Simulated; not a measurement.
Level of theory: DFT PBE, scalar-relativistic, plane waves, PAW. All cells share a 420 eV cutoff and Γ-centred k meshes spaced at most about 0.3 Å⁻¹ (about 0.25 or finer for metals, 2π included). No spin polarisation.

These are static total energies at zero pressure.

Problem. Order these relaxed structures of Hf₃Si₂ by energy, lowest first, with the energy over the lowest of them.
A.

```xyz
5
Lattice="4.5717 0.0000 0.0000 -2.2859 3.9592 0.0000 0.0000 0.0000 5.5743" Properties=species:S:1:pos:R:3 pbc="T T T"
Hf    0.0000    0.0000    0.0000
Hf    0.0000    2.6395    3.8667
Hf    2.2859    1.3197    1.7077
Si    0.0000    2.6395    1.1801
Si    2.2859    1.3197    4.3942
```

B.

```xyz
10
Lattice="7.0349 0.0000 0.0000 0.0000 7.0349 0.0000 0.0000 0.0000 3.6656" Properties=species:S:1:pos:R:3 pbc="T T T"
Hf    0.0000    0.0000    0.0000
Hf    3.5174    3.5174    0.0000
Hf    5.8155    2.2981    1.8328
Hf    4.7368    5.8155    1.8328
Hf    2.2981    1.2194    1.8328
Hf    1.2194    4.7368    1.8328
Si    4.3893    0.8719    0.0000
Si    6.1630    4.3893    0.0000
Si    0.8719    2.6456    0.0000
Si    2.6456    6.1630    0.0000
```

Solution. B (0 meV/atom), A (455 meV/atom). Forms: B P4/mbm; A P-3m1. Counting Si atoms around Hf (those within 1.25 times the shortest such distance or 1.15 times the sum of covalent radii, 1.27 where that leaves under three; a slash parts the counts of unlike sites): B has Hf 4/6; A has Hf 5/6. B holds Si–Si pairs (shortest 2.47 Å); in A the shortest Si–Si distance is 3.54 Å. Origin: A, invented; B, reached from a Materials Project cell, among other starts.

Spin–orbit coupling, which can matter for Hf, is left out. Cells relaxed within their symmetry can be saddle points. Some types were kept out of the candidates beforehand, so the set may lack a known form.
